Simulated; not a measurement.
Computed with DFT PBE, scalar-relativistic, plane waves, PAW. Settings: cutoff 420 eV, Γ-centred meshes spaced at most about 0.3 Å⁻¹, and about 0.25 Å⁻¹ or finer for metals (2π included), Gaussian smearing. No spin polarisation in the final relaxations.

Temperature and zero-point effects are left out.

Compare these two cells of MgZn₂Te₃, each relaxed at this level.

A.

```yaml
crystal:
  lattice:
    - [4.43952, 0.00000, 0.00000]
    - [-2.21976, 3.84474, 0.00000]
    - [0.00000, 0.00000, 10.94055]
  atoms:
    - { symbol: Mg, position: [0.00000, 0.00000, 0.00129] }
    - { symbol: Zn, position: [0.33333, 0.66667, 0.66127] }
    - { symbol: Zn, position: [0.66667, 0.33333, 0.33880] }
    - { symbol: Te, position: [0.33333, 0.66667, 0.90613] }
    - { symbol: Te, position: [0.66667, 0.33333, 0.58322] }
    - { symbol: Te, position: [0.00000, 0.00000, 0.25930] }
```

B.

```yaml
crystal:
  lattice:
    - [4.12090, 0.00000, 0.00000]
    - [-2.06045, 3.56881, 0.00000]
    - [0.00000, 0.00000, 10.19534]
  atoms:
    - { symbol: Mg, position: [0.00000, 0.00000, 0.00000] }
    - { symbol: Zn, position: [0.33333, 0.66667, 0.33651] }
    - { symbol: Zn, position: [0.66667, 0.33333, 0.66349] }
    - { symbol: Te, position: [0.00000, 0.00000, 0.50000] }
    - { symbol: Te, position: [0.33333, 0.66667, 0.82498] }
    - { symbol: Te, position: [0.66667, 0.33333, 0.17502] }
```

Task: Which would you expect to be lower, and how large is the difference?

Result: A is lower, by 232 meV/atom. A has Mg and Zn ordered on zinc blende sites, space group P3m1 (No. 156), 31.1 Å³/atom and a gap of 1.22 eV on its mesh; B has Mg and Zn ordered on rock salt sites, space group P-3m1 (No. 164), 25.0 Å³/atom and no gap. Counting Te atoms around Mg and Zn (those within 1.25 times the shortest such distance or 1.15 times the sum of covalent radii, 1.27 where that leaves under three), A has Mg 4, Zn 4 and B has Mg 6, Zn 6. The lower one is the more open, so pressure narrows the difference. In A, around Mg lie 4 Te at 2.77–2.82 Å; Zn on its first site is surrounded by 4 Te at 2.68–2.70 Å; Te on its first site has 1 Zn at 2.68 Å and 3 Mg at 2.77 Å; 3 more sites not described. In B, Mg is surrounded by 6 Te at 2.97 Å; Zn has 6 Te at 2.89–2.91 Å; Te on a site of symmetry -3m has 6 Zn at 2.91 Å; 1 more site not described. Both come from invented guesses.

These runs have no spin–orbit coupling, which can matter for Te. Kohn–Sham gaps at this level usually fall short of measured ones. The missing spin–orbit coupling can work the other way here. Cells relaxed within their symmetry can be saddle points.

Cost: of two of the runs behind this (PBE cell relaxation; inputs of 6 atoms), the shorter took 2.7 min of wall time and the longer 7.6 min, on one thread of Intel Xeon at 2.5 GHz (Skylake/Cascade Lake). Launch command: `dft run input.yaml --threads 1 --pin off --max-ram 2560MiB --backend cpu --events-out ev --progress --plain --runs-dir out`. The hosts were shared, and the program was a development build.
